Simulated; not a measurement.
Input

```yaml
crystal:
  lattice:
    - [-3.0159413381, 3.0168028271, 1.23556727]
    - [3.0168028271, -3.0159413381, 1.23556727]
    - [1.5602236569, 1.5602236569, -1.2339894512]
  atoms:
    - { symbol: Fe, position: [0.0001084368, 0.9998915632, 1.0], spin: 1.258 }
    - { symbol: Fe, position: [0.7498915632, 0.2501084368, 0.5], spin: -1.258 }
hamiltonian:
  xc: pbe
  pseudopotentials:
    kind: paw
    paw:
      Fe: "pseudopotentials/Fe.paw"
basis:
  ecutwfc: 420
  fft_grid_basis: typed
kpoints:
  mp_grid: { grid: [17, 17, 16], shift: [0, 0, 0] }
magnetization:
  spin_polarized: true
scf:
  occupations: { method: fermi_dirac, width: 0.05 }
  lower_state_search: "off"
output:
  stress: true
  write_density: true
  write_potential: true
  elf: true
  volumetric_format: npy
```

Terminal output

```
Engine: dft, x86_64-unknown-linux-gnu
Pseudopotentials: kind: paw
Pseudopotential: Fe, paw, valence charge 16, recommended cutoff 420 eV (normal) 
Functional definition: PBE
  parameter kappa = 0.804
  parameter beta = 0.06672455060314922
  exchange = pbe_x(kappa = kappa, mu = beta*pi^2/3)
  correlation = pbe_c(beta = beta)
Crystal: 2 atoms, lattice volume = 23.266 Å³
Basis set: ecut = 420 eV, 445 PW (Γ)
Bands: 22, of which v1, the nominal top of the filled ones, is band 16 counted from 1 (15 counted from 0)
Symmetry: 2 space group operations
Space group: C2 (ITA 5), of the structure as read, at distance tolerance 2.9e-5 Å
Magnetic group: BNS 15.88 (UNI 95), of the structure as read, at distance tolerance 2.9e-5 Å
k-points: 1233 of 4624 (time reversal used)
Non-local potential: Fe, projectors of the file, l = 0: 3, l = 1: 2, l = 2: 3, l = 3: 1
PAW form: soft (Blöchl's): semilocal exchange-correlation on the pseudo side does not see the compensation charge
PAW one-centre angular grid: Fe, 590 points (default); XC on 64 Gauss nodes
Initial density: superposition of atomic densities (chi_scale 0.1, normalization cell)
Starting moments: Σ|m| = 2.516 μB on 2 of 2 sites
Starting magnetic order: antiferromagnet; an inversion exchanges its spin sublattices: spin-degenerate at every k-point
Initial wavefunctions: pseudopotential atomic-orbital guess
Functional: x = pbe(κ = 0.804, μ = 0.2195149727645171), c = pbe(β = 0.06672455060314922)
SCF iter   1: F=—  HF=-8960.529774 eV  |F-HF|=—  |Δ(HF+E_count)|=         —  Δρ=4.71e-2 (↑4.71e-2 ↓4.71e-2)  dr2=1.09e0  dr2_m=5.76e-2  M=0.000 μB ∫|m|=2.395 μB  β_m=1.00  ethr=3.10e-3  ⟨swp⟩=4.8  Hψ=204668  notcnv=0
SCF iter   2: F=—  HF=-8960.391152 eV  |F-HF|=—  |Δ(HF+E_count)|=   1.39e-1  Δρ=2.09e-2 (↑2.09e-2 ↓2.09e-2)  dr2=1.73e-1  dr2_m=3.06e-2  M=0.000 μB ∫|m|=2.575 μB  β_m=1.00  ethr=3.10e-3  ⟨swp⟩=2.0  Hψ=86838  notcnv=0  defer=68
SCF iter   3: F=—  HF=-8960.335927 eV  |F-HF|=—  |Δ(HF+E_count)|=   5.52e-2  Δρ=8.84e-3 (↑8.84e-3 ↓8.81e-3)  dr2=1.40e-2  dr2_m=1.17e-2  M=-0.000 μB ∫|m|=2.692 μB  β_m=1.00  ethr=5.40e-4  ⟨swp⟩=2.8  Hψ=82983  notcnv=0  defer=68
SCF iter   4: F=—  HF=-8960.335605 eV  |F-HF|=—  |Δ(HF+E_count)|=   3.22e-4  Δρ=5.40e-3 (↑4.66e-3 ↓5.40e-3)  dr2=7.39e-4  dr2_m=4.93e-3  M=0.001 μB ∫|m|=2.771 μB  β_m=1.00  ethr=4.37e-5  ⟨swp⟩=2.2  Hψ=89529  notcnv=0  defer=68
SCF iter   5: F=—  HF=-8960.357582 eV  |F-HF|=—  |Δ(HF+E_count)|=   2.20e-2  Δρ=9.14e-3 (↑9.14e-3 ↓1.81e-3)  dr2=2.58e-2  dr2_m=4.39e-3  M=-0.008 μB ∫|m|=2.844 μB  β_m=1.00  ethr=2.31e-6  ⟨swp⟩=2.0  Hψ=105624  notcnv=0  defer=66
SCF iter   6: F=—  HF=-8960.371178 eV  |F-HF|=—  |Δ(HF+E_count)|=   1.36e-2  Δρ=4.99e-3 (↑4.23e-3 ↓4.99e-3)  dr2=1.59e-3  dr2_m=3.85e-3  M=-0.003 μB ∫|m|=2.908 μB  β_m=1.00  ethr=2.31e-6  ⟨swp⟩=2.2  Hψ=94020  notcnv=0  defer=65
...
SCF iter  15: F=—  HF=-8960.418959 eV  |F-HF|=—  |Δ(HF+E_count)|=   4.50e-4  Δρ=6.65e-4 (↑6.65e-4 ↓4.39e-4)  dr2=9.22e-5  dr2_m=3.94e-5  M=-0.000 μB ∫|m|=3.637 μB  β_m=0.83  ethr=7.65e-8  ⟨swp⟩=2.1  Hψ=98870  notcnv=0  defer=65
SCF iter  16: F=—  HF=-8960.419039 eV  |F-HF|=—  |Δ(HF+E_count)|=   7.91e-5  Δρ=4.22e-4 (↑3.45e-4 ↓4.22e-4)  dr2=2.86e-5  dr2_m=1.85e-5  M=0.000 μB ∫|m|=3.661 μB  β_m=0.73  ethr=7.65e-8  ⟨swp⟩=2.0  Hψ=94066  notcnv=0  defer=65
SCF iter  17: F=—  HF=-8960.419043 eV  |F-HF|=—  |Δ(HF+E_count)|=   4.38e-6  Δρ=7.29e-5 (↑7.29e-5 ↓5.62e-5)  dr2=7.15e-7  dr2_m=7.50e-7  M=0.000 μB ∫|m|=3.675 μB  β_m=0.83  ethr=7.65e-8  ⟨swp⟩=2.2  Hψ=80306  notcnv=0  defer=65
SCF iter  18: F=—  HF=-8960.419044 eV  |F-HF|=—  |Δ(HF+E_count)|=   1.47e-6  Δρ=5.91e-5 (↑5.91e-5 ↓4.38e-5)  dr2=2.76e-6  dr2_m=1.53e-7  M=0.000 μB ∫|m|=3.679 μB  β_m=0.83  ethr=2.23e-9  ⟨swp⟩=2.0  Hψ=91742  notcnv=0  defer=65
SCF iter  19: F=—  HF=-8960.419048 eV  |F-HF|=—  |Δ(HF+E_count)|=   3.35e-6  Δρ=3.07e-4 (↑3.07e-4 ↓3.02e-4)  dr2=1.09e-4  dr2_m=3.44e-7  M=-0.001 μB ∫|m|=3.678 μB  β_m=0.47  ethr=2.23e-9  ⟨swp⟩=2.2  Hψ=80112  notcnv=0  defer=65  recentre
iter 20 did not close the SCF: its close was put off for a magnetic moment that had not settled (scf_convergence_deferred on its scf_iter line)
SCF iter  20: F=-8960.419044 eV  HF=-8960.419044 eV  |F-HF|=3.72e-9  |Δ(HF+E_count)|=   3.34e-6  Δρ=2.23e-5 (↑2.23e-5 ↓1.75e-5)  dr2=8.25e-8  dr2_m=6.25e-8  M=0.000 μB ∫|m|=3.679 μB  β_m=0.57  ethr=3.13e-10  ⟨swp⟩=6.0  Hψ=336152  notcnv=0
SCF iter  21: F=-8960.419044 eV  HF=-8960.419045 eV  |F-HF|=6.97e-8  |Δ(HF+E_count)|=   1.30e-7  Δρ=1.51e-5 (↑1.50e-5 ↓1.51e-5)  dr2=9.01e-8  dr2_m=1.70e-8  M=0.000 μB ∫|m|=3.678 μB  ethr=2.58e-10  ⟨swp⟩=5.5  Hψ=319979  notcnv=0
SCF 1 converged in 21 iterations: F = -8960.419044 eV  dr2 = 9.01e-8
SCF converged after 21 iterations
Magnetization: 0.0001 μB (16.0000 up, 16.0000 down)
Absolute magnetization: 3.6784 μB (∫|ρ↑−ρ↓|, with the PAW one-centre terms)
Spin contamination: 1.4774 ħ² per cell (⟨S²⟩ above its minimum at these occupations)
Per-site moments (μB) at R_I (Å): [(1.783449167110212, 1.0193431216373627), (-1.783354945191057, 1.0193431216373627)]
Free energy (F): -8960.419044 eV
Harris-Foulkes:  -8960.419045 eV  (|F-HF|=6.97e-8)
Internal energy: -8960.386181 eV  (E = F + TS)
E sigma→0 (E₀):  -8960.402613 eV
Entropy (-TS):   -0.032864 eV (-16.432 meV/atom)
Fermi energy:    18.171721 eV
--- Per-component energies (eV) ---
  E_band       = -440.729302
  E_kinetic    = 700.840122
  E_local      = -4195.591028  (includes V_loc(G=0)·N_el)
  E_nonlocal   = 434.825289
  E_hartree    = 1759.139117
  E_xc         = -235.619702
  E_vxc        = -303.404675  (∫ρ·V_xc dr)
  E_paw        = -2731.020447  (= ΣΔE_a)
  E_vpaw       = -595.655563  (= ΣTr[D̂ρ^β])
  E_aug_tail   = 0.001842  (compensation charges beyond the density's cutoff)
  E_ewald      = -4692.961374
  E_smearing   = -0.032864  (= −TS)
  E_closure    = 0.000000  (closes the sum)
  Σ components = -8960.419044   (vs F -8960.419044, Δ=0.00e0)
--- Stress (GPa, compression-positive) ---
       -7.364251      -0.190641       0.020306
       -0.190641      -7.364251       0.020306
        0.020290       0.020290     -11.783219
  P = ⅓ Tr σ = -8.8372 GPa (-88.372 kbar)
--- Band table (eV; the first three rows and the last of 2466) ---
  k-point 0 ↑: bands = ["-69.8565", "-67.8077", "-36.0446", "-35.6558", "-35.6350", "-33.9320", "-33.7016", "-33.6323", "9.6855", "13.6534", "15.9369", "16.3153", "16.3867", "16.9001", "17.1073", "17.6002", "17.7016", "18.0291", "19.4244", "19.4300", "24.6672", "38.7686"]
  k-point 1 ↑: bands = ["-69.8547", "-67.8058", "-36.0424", "-35.6585", "-35.6469", "-33.9310", "-33.7145", "-33.6350", "9.8202", "13.7513", "15.8950", "16.3754", "16.3842", "16.6581", "17.1007", "17.5626", "17.6783", "18.0906", "19.4223", "19.7786", "24.6763", "37.7941"]
  k-point 2 ↑: bands = ["-69.8495", "-67.8004", "-36.0360", "-35.6808", "-35.6660", "-33.9282", "-33.7513", "-33.6429", "10.2167", "14.0271", "15.7659", "16.1747", "16.3522", "16.5610", "17.1179", "17.4143", "17.6276", "18.2834", "19.4012", "20.6183", "24.7114", "35.6414"]
  k-point 1232 ↓: bands = ["-69.8088", "-67.7579", "-35.9910", "-35.9502", "-35.7239", "-34.0288", "-33.8992", "-33.7055", "13.5989", "13.7273", "14.9577", "15.6498", "16.7679", "18.1888", "18.6952", "18.8858", "19.0076", "19.1877", "19.5426", "20.0903", "26.2324", "26.5491"]
```

Command:

```sh
dft run input.yaml --threads 2 --pin off --max-ram 6144MiB --backend cpu --events-out ev --progress --plain --runs-dir out
```

On 2 threads of Intel(R) Xeon(R) Platinum 8259CL CPU @ 2.50GHz (Skylake/Cascade Lake) (shared host) this took about 360 s of wall time and 550 s of CPU time.
